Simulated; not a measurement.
Theory: DFT PBE, scalar-relativistic, plane waves, PAW. All cells share a 420 eV cutoff and Γ-centred k meshes spaced at most about 0.3 Å⁻¹ (about 0.25 or finer for metals, 2π included). Collinear spin in cells that started with moments and kept them past the coarse steps, no spin elsewhere.

All energies are static (0 K, no zero-point motion).

Two forms of NiPt3 were relaxed alike.

A. (site moments Ni 0.9; Pt 0.2, 0.3 (×2) μB)

```
Ni Pt
1.0
     2.74554    0.00000    0.00000
    -1.37277    2.37771    0.00000
     0.00000    0.00000    9.03304
Ni Pt
1 3
Direct
  0.33333 0.66667 0.50000
  0.33333 0.66667 0.00000
  0.66667 0.33333 0.26808
  0.66667 0.33333 0.73192
```

B. (site moments Ni 0.9; Pt 0.3 (×2), 0.2 μB)

```
Ni Pt
1.0
     2.76667    0.00000    0.00000
     0.00000    2.76667    0.00000
     0.00000    0.00000    7.59940
Ni Pt
1 3
Direct
  0.00000 0.00000 0.00000
  0.50000 0.50000 0.22955
  0.00000 0.00000 0.50000
  0.50000 0.50000 0.77045
```

Question: Which is lower in energy, and by how much?

Answer: B is lower, by 74 meV/atom. A has Ni and Pt ordered on hcp sites, space group P-6m2 (No. 187), 14.7 Å³/atom and no gap on its mesh; B has Ni and Pt ordered on fcc sites, space group P4/mmm (No. 123), 14.5 Å³/atom and no gap. In A, Ni is surrounded by 6 Pt at 2.63 Å and 6 Ni at 2.75 Å; Pt on a site of symmetry -6m2 is surrounded by 12 Pt at 2.75–2.89 Å; around Pt on a site of symmetry 3m lie 3 Ni at 2.63 Å and 9 Pt at 2.75–2.89 Å. In B, Ni has 8 Pt at 2.62 Å and 4 Ni at 2.77 Å; Pt on a site of symmetry 4mm is surrounded by 4 Ni at 2.62 Å and 8 Pt at 2.77–2.84 Å; Pt on a site of symmetry 4/mmm has 12 Pt at 2.77–2.84 Å. Both come from invented guesses.

These runs have no spin–orbit coupling, which can matter for Pt. The magnetic state reached may not be the lowest. Cells relaxed within their symmetry can be saddle points. Some types were kept out of the candidates beforehand, so the set may lack a known form.

Of two of the runs behind this (PBE cell relaxation; inputs of 4 atoms), the shorter needed 2.5 min of wall time and the longer 4.1 min, on one thread of AMD EPYC 9R45 (Zen 5). Launch command: `dft run input.yaml --threads 1 --pin off --max-ram 2560MiB --backend cpu --events-out ev --progress --plain --runs-dir out`. The hosts were shared with other jobs. The program was a development build.
